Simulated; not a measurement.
Calculation for SiTe2 (1T layer): DFT, LDA, all-electron LAPW, scalar-relativistic. This run: both vectors of the relaxed plane scaled by 1.06.

The layer was relaxed from a prototype, whose stability wasn't tested.

Command: `dft run input.yaml --threads 2 --pin off --max-ram 4096MiB --backend cpu --events-out ev --progress --plain --runs-dir out` It took 32 s on 2 threads of Arm Neoverse V2, with other jobs on the host, peak memory 0.41 GiB.

```yaml
crystal:
  lattice:
    - [3.9370745437, 0.0, 0.0]
    - [-1.9685372718, 3.4096065714, 0.0]
    - [0.0, 0.0, 19.2202]
  atoms:
    - { symbol: Si, position: [0.0, 0.0, 0.5] }
    - { symbol: Te, position: [0.3333333333, 0.6666666667, 0.5837718231] }
    - { symbol: Te, position: [0.6666666667, 0.3333333333, 0.4162281769] }
kpoints:
  mp_grid: { grid: [12, 12, 1] }
  band_path:
    path:
      - [0.0, 0.0, 0.0]
      - [0.5, 0.0, 0.0]
      - [0.3333333333, 0.3333333333, 0.0]
      - [0.0, 0.0, 0.0]
      - [0.0, 0.0, 0.5]
      - [0.5, 0.0, 0.5]
      - [0.3333333333, 0.3333333333, 0.5]
      - [0.0, 0.0, 0.5]
      - [0.5, 0.0, 0.5]
    npoints: 8
scf:
  occupations: { method: fermi_dirac, width: 0.05 }
hamiltonian:
  xc: lda
  pseudopotentials: { kind: all_electron, lapw: { basis_error: 0.001 } }
output:
  forces: true
  stress: true
  eigenvalues: true
efield:
  axis: 3
  amplitude: 0
  dipole_correction: true
```

Output:

```
LAPW: plane waves up to 7.034 Å⁻¹, error target 1.0e-3 eV per atom; small_component_spin mean_spin; Si in spheres of 1.235 Å, 12 of its electrons in bands, Dirac shells []; Te in spheres of 1.550 Å, 24 of its electrons in bands, Dirac shells [] (how accurate: hamiltonian.pseudopotentials.lapw.basis_error, Limitations)
Engine: dft
Pseudopotentials: kind: all_electron
Pseudopotential: Si, LAPW, valence charge 12, lapw/all_electron/scalar/gaussian/Si, Koelling and Harmon's equation, gaussian nucleus
Pseudopotential: Te, LAPW, valence charge 24, lapw/all_electron/scalar/gaussian/Te, Koelling and Harmon's equation, gaussian nucleus
Functional definition: SPW92
  exchange = slater_x
  correlation = pw_c
Crystal: 3 atoms, lattice volume = 258.010 Å³
Basis set: ecut = 188.50974898315465 eV, 1573 PW (Γ), exchange–correlation at level 2
Bands: 36, of which v1, the nominal top of the filled ones, is band 30 counted from 1 (29 counted from 0)
Symmetry: 6 space group operations
k-points: 19 of 144 (time reversal used)
Non-local potential: Si, projectors of the file, none
Non-local potential: Te, projectors of the file, none
Initial density: superposition of atomic densities (neutral atoms: chi_scale 0, normalization atom)
Initial wavefunctions: plane waves of lowest kinetic energy (no species holds an atomic orbital)
Functional: x = slater, c = lda
iter 1 solved again at ethr=5.06e-4 eV; its pass at ethr=1.00e-1 eV (dr2=3.03e-1 eV) is discarded
SCF iter   1: F=—  HF=-377328.355324 eV  |F-HF|=—  |Δ(HF+E_count)|=         —  Δρ=8.93e-3  dr2=3.07e-1  ethr=5.06e-4  p=-0.000 e·Å  D=-1.92e-14 V/Å  ΔV_dip=0.00 eV  dr2_dipole=1.58e-25  V_vac-E_F(+/−)=5.84/5.84 eV  ⟨swp⟩=3.7  Hψ=4761  notcnv=0
efield: sawtooth ramp at fractional position 0.9500 (placed from the atoms, in the widest stretch of the axis that holds none; the zero of the levels goes with the place), width 0.1000; the density the first Hamiltonian is built on has a dipole p = 0.000 e·Å; the dipole correction subtracts the counter field D = 1.16e-14 V/Å, which shifts the + side's vacuum level by -0.00 eV against the − side's; the planar-averaged density in the ramp window peaks in size at 4.3e-7 e/Å³
preconditioner: auto → LDOS  [metal: Δε(μ)=0.060 eV  Ē_g=8.967 eV  σ=0.050 eV  W_gap=0.29  n_scr=54 (ndim 8)  ℏωp=9.2 eV  f_vac=0.643  D(μ)=1.65/eV (n_scr^D=6)  β→1.0]
SCF iter   2: F=—  HF=-377328.292383 eV  |F-HF|=—  |Δ(HF+E_count)|=   6.29e-2  Δρ=3.00e-3  dr2=1.06e-1  ethr=5.06e-4  p=0.000 e·Å  D=2.06e-9 V/Å  ΔV_dip=-0.00 eV  dr2_dipole=4.23e-16  V_vac-E_F(+/−)=5.18/5.18 eV  ⟨swp⟩=3.3  Hψ=2324  notcnv=0
SCF iter   3: F=—  HF=-377328.273074 eV  |F-HF|=—  |Δ(HF+E_count)|=   1.93e-2  Δρ=1.31e-3  dr2=2.02e-2  ethr=1.76e-4  p=0.000 e·Å  D=2.36e-8 V/Å  ΔV_dip=-0.00 eV  dr2_dipole=5.60e-14  V_vac-E_F(+/−)=5.48/5.48 eV  ⟨swp⟩=3.0  Hψ=2262  notcnv=0
iter 4 solved again at ethr=1.44e-6 eV; its pass at ethr=3.37e-5 eV (dr2=8.62e-4 eV) is discarded
SCF iter   4: F=—  HF=-377328.266035 eV  |F-HF|=—  |Δ(HF+E_count)|=         —  Δρ=2.81e-4  dr2=8.54e-4  ethr=1.44e-6  p=0.000 e·Å  D=2.75e-10 V/Å  ΔV_dip=-0.00 eV  dr2_dipole=6.56e-16  V_vac-E_F(+/−)=5.41/5.41 eV  ⟨swp⟩=2.0  Hψ=3473  notcnv=0
the basis was enlarged: its passes take 3.0 MiB over the memory plan, 2 of 2 planned eigensolver slots
SCF iter   5: F=—  HF=-377328.265821 eV  |F-HF|=—  |Δ(HF+E_count)|=   2.14e-4  Δρ=6.45e-5  dr2=3.29e-5  ethr=1.42e-6  p=0.000 e·Å  D=2.70e-9 V/Å  ΔV_dip=-0.00 eV  dr2_dipole=2.77e-15  V_vac-E_F(+/−)=5.40/5.40 eV  ⟨swp⟩=3.0  Hψ=2043  notcnv=0
SCF iter   6: F=—  HF=-377328.265816 eV  |F-HF|=—  |Δ(HF+E_count)|=   4.52e-6  Δρ=9.77e-6  dr2=4.13e-7  ethr=5.49e-8  p=0.000 e·Å  D=5.55e-8 V/Å  ΔV_dip=-0.00 eV  dr2_dipole=2.34e-14  V_vac-E_F(+/−)=5.40/5.40 eV  ⟨swp⟩=3.0  Hψ=2086  notcnv=0
SCF iter   7: F=-377328.265816 eV  HF=-377328.265816 eV  |F-HF|=9.26e-8  |Δ(HF+E_count)|=   2.54e-7  Δρ=3.29e-6  dr2=3.12e-8  ethr=6.89e-10  p=0.000 e·Å  D=1.83e-8 V/Å  ΔV_dip=-0.00 eV  dr2_dipole=3.79e-18  V_vac-E_F(+/−)=5.40/5.40 eV  ⟨swp⟩=2.5  Hψ=2014  notcnv=0
SCF 1 converged in 7 iterations: F = -377328.265816 eV  dr2 = 3.12e-8
NSCF: frozen V_eff on 65 k-points
efield: sawtooth ramp at fractional position 0.9500 (kept from the solve that this one continues, or follows in the run), width 0.1000; the density the first Hamiltonian is built on has a dipole p = 0.000 e·Å; the dipole correction subtracts the counter field D = 1.83e-8 V/Å, which shifts the + side's vacuum level by -0.00 eV against the − side's; the planar-averaged density in the ramp window peaks in size at 1.0e-7 e/Å³
SCF converged after 7 iterations
Free energy (F): -377328.265816 eV
Harris-Foulkes:  -377328.265816 eV  (|F-HF|=9.26e-8)
Internal energy: -377328.252303 eV  (E = F + TS)
E sigma→0 (E₀):  -377328.259060 eV
Entropy (-TS):   -0.013513 eV (-4.504 meV/atom)
Fermi energy:    -0.395959 eV
Dipole field:    D = 0.000000 V/Å  (p = 0.000000 e·Å, saw-weighted, corrected)
Work function:   Φ+ = 5.3958 eV   Φ− = 5.3958 eV
Levels:          The Fermi level and band energies are counted from a zero that moves with the ramp; work functions are not
--- Per-component energies (eV) ---
  E_band       = -3578.507990
  E_kinetic    = 397955.843550
  E_xc         = -9810.868597
  E_efield     = 0.000000  (sawtooth field / dipole correction)
  E_electrostatic = -765473.227256  (all electrons and nuclei)
  E_smearing   = -0.013513  (= −TS)
  E_closure    = 0.000000  (closes the sum)
  E_atoms      = -377315.186014  (free atoms, spherical and without spin; not in F)
  Σ components = -377328.265816   (vs F -377328.265816, Δ=0.00e0)
  Basis errors (estimates in eV, not in F): energy 4.5e-4 per atom: plane waves 4.1e-4 (2.4e-4 summed), levels above the bands 7.2e-52, relativity 2.1e-9, radial functions 3.2e-5, core shells 6.5e-10; eigenvalues (radial functions only) 1.2e-6; not estimated: angular momenta, meshes, grids; target (lapw.basis_error) 1.0e-3; muffin-tin radii Si 1.235 Å, Te 1.550 Å
--- Forces (eV/Å), atoms counted from 1 ---
  atom   1  Si     0.00000000     0.00000000    -0.00000000
  atom   2  Te     0.00000000    -0.00000000    -0.45365859
  atom   3  Te     0.00000000     0.00000000     0.45365862
  max |Σ_I F_I| component: 2.54e-8 eV/Å
--- Stress (GPa, compression-positive) ---
       -2.557316       0.000000      -0.000000
        0.000000      -2.557316      -0.000000
       -0.000000      -0.000000      -0.905727
  P = ⅓ Tr σ = -2.0068 GPa (-20.068 kbar)
--- Band table (eV; the first three rows and the last of 19) ---
  k-point 0: bands = ["-158.8485", "-158.8485", "-134.3877", "-109.0833", "-109.0833", "-109.0833", "-109.0833", "-109.0290", "-109.0290", "-91.2549", "-91.2549", "-91.2513", "-36.6859", "-36.6859", "-36.6857", "-36.6857", "-36.6404", "-36.6404", "-36.6384", "-36.6384", "-36.6253", "-36.6245", "-13.1301", "-11.4767", "-6.0994", "-1.7433", "-1.0462", "-1.0462", "-0.4900", "-0.4900", "0.4005", "2.1746", "2.7024", "2.7024", "4.1841", "4.6487"]
  k-point 1: bands = ["-158.8485", "-158.8485", "-134.3877", "-109.0833", "-109.0833", "-109.0833", "-109.0833", "-109.0290", "-109.0290", "-91.2549", "-91.2549", "-91.2513", "-36.6859", "-36.6856", "-36.6856", "-36.6853", "-36.6406", "-36.6405", "-36.6385", "-36.6383", "-36.6251", "-36.6243", "-13.0561", "-11.4267", "-6.1031", "-1.8867", "-1.7057", "-1.3654", "-0.9203", "-0.3335", "0.9845", "2.3921", "2.8075", "2.8231", "4.3256", "4.6736"]
  k-point 2: bands = ["-158.8485", "-158.8485", "-134.3877", "-109.0833", "-109.0833", "-109.0833", "-109.0833", "-109.0290", "-109.0290", "-91.2549", "-91.2549", "-91.2513", "-36.6860", "-36.6856", "-36.6846", "-36.6844", "-36.6409", "-36.6407", "-36.6389", "-36.6383", "-36.6246", "-36.6238", "-12.8374", "-11.2857", "-6.1695", "-3.0428", "-1.8692", "-1.8688", "-1.5270", "-0.2849", "1.0784", "2.5033", "3.1243", "3.7038", "4.5719", "4.7889"]
  k-point 18: bands = ["-158.8485", "-158.8485", "-134.3877", "-109.0833", "-109.0833", "-109.0833", "-109.0833", "-109.0290", "-109.0290", "-91.2549", "-91.2549", "-91.2513", "-36.6834", "-36.6828", "-36.6826", "-36.6826", "-36.6427", "-36.6408", "-36.6408", "-36.6389", "-36.6218", "-36.6218", "-10.8000", "-10.8000", "-8.1325", "-4.3910", "-4.3910", "-4.1287", "-1.4295", "-1.4295", "0.4049", "3.7258", "3.7258", "4.2642", "6.6410", "6.7341"]
```

Next run (both vectors of the relaxed plane scaled by 1.1), as changes to the input before:

```diff
   lattice:
-    - [3.9370745437, 0.0, 0.0]
-    - [-1.9685372718, 3.4096065714, 0.0]
+    - [4.0856433944, 0.0, 0.0]
+    - [-2.0428216972, 3.5382709704, 0.0]
```

Command: `dft run input.yaml --threads 2 --pin off --max-ram 4096MiB --backend cpu --events-out ev --progress --plain --runs-dir out` It took 30 s on 2 threads of Arm Neoverse V2, with other jobs on the host, peak memory 0.4 GiB.

Results part of the output:

```
SCF 1 converged in 7 iterations: F = -377327.885969 eV  dr2 = 2.16e-8
NSCF: frozen V_eff on 65 k-points
efield: sawtooth ramp at fractional position 0.9500 (kept from the solve that this one continues, or follows in the run), width 0.1000; the density the first Hamiltonian is built on has a dipole p = -0.000 e·Å; the dipole correction subtracts the counter field D = -2.77e-8 V/Å, which shifts the + side's vacuum level by +0.00 eV against the − side's; the planar-averaged density in the ramp window peaks in size at 1.1e-7 e/Å³
SCF converged after 7 iterations
Free energy (F): -377327.885969 eV
Harris-Foulkes:  -377327.885969 eV  (|F-HF|=1.04e-7)
Internal energy: -377327.871170 eV  (E = F + TS)
E sigma→0 (E₀):  -377327.878570 eV
Entropy (-TS):   -0.014799 eV (-4.933 meV/atom)
Fermi energy:    -0.953176 eV
Dipole field:    D = -0.000000 V/Å  (p = -0.000000 e·Å, saw-weighted, corrected)
Work function:   Φ+ = 5.6276 eV   Φ− = 5.6276 eV
Levels:          The Fermi level and band energies are counted from a zero that moves with the ramp; work functions are not
--- Per-component energies (eV) ---
  E_band       = -3601.011366
  E_kinetic    = 397951.053581
  E_xc         = -9809.149232
  E_efield     = 0.000000  (sawtooth field / dipole correction)
[... lines left out ...]
  E_atoms      = -377315.186014  (free atoms, spherical and without spin; not in F)
  Σ components = -377327.885969   (vs F -377327.885969, Δ=0.00e0)
  Basis errors (estimates in eV, not in F): energy 4.5e-4 per atom: plane waves 4.1e-4 (2.4e-4 summed), levels above the bands 1.2e-53, relativity 2.3e-9, radial functions 3.5e-5, core shells 7.3e-10; eigenvalues (radial functions only) 1.7e-6; not estimated: angular momenta, meshes, grids; target (lapw.basis_error) 1.0e-3; muffin-tin radii Si 1.265 Å, Te 1.591 Å
--- Forces (eV/Å), atoms counted from 1 ---
  atom   1  Si    -0.00000000     0.00000000    -0.00000021
  atom   2  Te     0.00000000     0.00000000    -0.65351785
  atom   3  Te     0.00000000    -0.00000000     0.65351813
  max |Σ_I F_I| component: 6.92e-8 eV/Å
--- Stress (GPa, compression-positive) ---
       -3.484206       0.000000       0.000000
        0.000000      -3.484206       0.000000
        0.000000       0.000000      -1.212177
  P = ⅓ Tr σ = -2.7269 GPa (-27.269 kbar)
--- Band table (eV; the first three rows and the last of 19) ---
  k-point 0: bands = ["-159.2406", "-159.2406", "-134.9446", "-109.4773", "-109.4773", "-109.4773", "-109.4773", "-109.4126", "-109.4126", "-91.8142", "-91.8142", "-91.8109", "-37.0754", "-37.0754", "-37.0752", "-37.0752", "-37.0215", "-37.0215", "-37.0198", "-37.0198", "-37.0035", "-37.0030", "-13.0792", "-11.5809", "-6.3815", "-1.8786", "-1.6211", "-1.6211", "-1.0956", "-1.0956", "-0.4829", "1.3010", "2.0213", "2.0213", "3.9118", "4.3169"]
  k-point 1: bands = ["-159.2406", "-159.2406", "-134.9446", "-109.4773", "-109.4773", "-109.4773", "-109.4773", "-109.4126", "-109.4126", "-91.8142", "-91.8142", "-91.8109", "-37.0754", "-37.0752", "-37.0752", "-37.0750", "-37.0216", "-37.0216", "-37.0199", "-37.0198", "-37.0034", "-37.0029", "-13.0144", "-11.5419", "-6.4097", "-2.3597", "-1.9005", "-1.8568", "-1.4756", "-0.9504", "0.0772", "1.6444", "2.0100", "2.1199", "4.0364", "4.3245"]
  k-point 2: bands = ["-159.2406", "-159.2406", "-134.9446", "-109.4773", "-109.4773", "-109.4773", "-109.4773", "-109.4126", "-109.4126", "-91.8142", "-91.8142", "-91.8109", "-37.0754", "-37.0751", "-37.0746", "-37.0744", "-37.0218", "-37.0217", "-37.0201", "-37.0197", "-37.0030", "-37.0026", "-12.8234", "-11.4335", "-6.5404", "-3.3426", "-2.3488", "-2.2491", "-1.7487", "-0.8778", "0.3293", "1.7341", "2.4104", "2.8205", "4.2329", "4.3987"]
  k-point 18: bands = ["-159.2406", "-159.2406", "-134.9446", "-109.4774", "-109.4773", "-109.4773", "-109.4773", "-109.4126", "-109.4126", "-91.8142", "-91.8142", "-91.8109", "-37.0739", "-37.0734", "-37.0733", "-37.0733", "-37.0230", "-37.0215", "-37.0215", "-37.0200", "-37.0014", "-37.0014", "-11.1227", "-11.1227", "-8.3405", "-4.5194", "-4.5194", "-4.2006", "-1.6874", "-1.6874", "-0.0636", "3.1533", "3.1533", "3.6590", "5.8210", "6.1486"]
```

Spin–orbit coupling is left out, which matters for the heavy atoms.
